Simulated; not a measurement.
**InSb: a single-point run**

Aim: a sound single-point run of InSb. The structure is shown as the input types it. The cell is built on a prototype (rocksalt) and needn't be the phase found in nature.

Program: an electronic-structure code. Level of theory: density functional or hybrid calculation with the settings of its input, plane waves (as first typed). These are calculated values, not measurements.

### Step 1. The structure to begin with

Symmetry: Fm-3m, No. 225, cubic system. Conventional cell: a = 6.084 Å, b = 6.084 Å, c = 6.084 Å, α = 90.00°, β = 90.00°, γ = 90.00°. In (site symmetry m-3m) has 6 Sb at 3.04 Å as nearest neighbours. Around Sb (site symmetry m-3m) lie 6 In at 3.04 Å.

Coordinates:

```
In Sb
1.0
     0.00000    3.04221    3.04221
     3.04221    0.00000    3.04221
     3.04221    3.04221    0.00000
In Sb
1 1
Cartesian
  0.0000 0.0000 0.0000
  3.0422 3.0422 3.0422
```

### Step 2. Input and run

The input, input.yaml:

```yaml
crystal:
  lattice:
    - [0.0, 3.0422106271, 3.0422106271]
    - [3.0422106271, 0.0, 3.0422106271]
    - [3.0422106271, 3.0422106271, 0.0]
  atoms:
    - { symbol: In, position: [0.0, 0.0, 0.0] }
    - { symbol: Sb, position: [0.5, 0.5, 0.5] }
kpoints:
  mp_grid: { grid: [6, 6, 6] }
hamiltonian:
  xc: pbe
scf:
  occupations: { method: gaussian, width: 1.5 }
  n_extra_bands: 4
output:
  forces: true
  stress: true
  eigenvalues: true
```

Run with:

```bash
$ dft run input.yaml --threads 4 --pin off --max-ram 3686MiB --backend cpu --events-out ev --progress --plain --runs-dir out
```

What happens when this is run?

This run ends as converged. That alone doesn't make the input a sound one.

The suspect setting: scf.occupations.method is gaussian; scf.occupations.width is 1.5. Occupations are smeared over electronvolts, wider than many features of the bands.

Run again and compare: set scf.occupations.method to fermi_dirac and scf.occupations.width to 0.02.

Run times: of two timed runs behind this (inputs of 2 atoms), the shorter took 2.9 s of wall time and the longer 3.1 s, on 4 threads (processor not recorded). For example: PBE single point, 2.9 s. The program was a development build.
